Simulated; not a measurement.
SnO₂ at a changed volume — ¹¹⁹Sn Mössbauer parameters

Cell: a measured structure from the Crystallography Open Database (COD), relaxed with PBE at fixed cell and then changed (volume scaled by 0.96, ions relaxed).

```cif
data_SnO2
_symmetry_space_group_name_H-M 'P4_2/mnm'
_symmetry_Int_Tables_number 136
_cell_length_a 4.6740
_cell_length_b 4.6740
_cell_length_c 3.1434
_cell_angle_alpha 90.000
_cell_angle_beta 90.000
_cell_angle_gamma 90.000
loop_
_atom_site_label
_atom_site_type_symbol
_atom_site_symmetry_multiplicity
_atom_site_Wyckoff_symbol
_atom_site_fract_x
_atom_site_fract_y
_atom_site_fract_z
Sn Sn 2 a 0.0000 0.0000 0.0000
O O 4 f 0.3046 0.3046 0.0000
```

One atom of each set is listed.

Computed with an electronic-structure code: DFT, PBE, plane waves and PAW, scalar-relativistic, 420 eV cutoff, Γ-centred 7×7×9 k-points, Fermi–Dirac smearing 0.02 eV.

Isomer shifts (against SnO₂) follow from the electron density at the nucleus, δ = α(ρ − ρ₀), with α = 0.099 mm s⁻¹ a₀³ and ρ₀ = 183191.44 a₀⁻³ from a line fitted to 8 measured compounds at this level of theory (rms miss 0.12 mm/s). ΔE_Q = ½eQV_zz(1 + η²/3)^½ with Q = -0.132 b for the 23.9 keV state.

Task: Where do the absorption lines lie?

Result: Sn (2 atoms a cell): δ = -0.10, |ΔE_Q| = 0.53 mm/s, a doublet at -0.36 and 0.16 mm/s.

Without spin–orbit coupling (the program notes it for Sn) the gradients can shift by some per cent, and by up to a factor of two, as the program warns. At this changed cell the PBE pressure is 21 GPa.

The relaxation (3 steps) took 12 s of wall time (11 s of CPU time) and 0.46 GiB at its peak, on 1 thread of Intel Xeon 6975P-C (Granite Rapids) (x86_64; 16 cores open to the job, memory cap 3.0 GiB, no GPU), a shared host with a load of 2.1 a core.
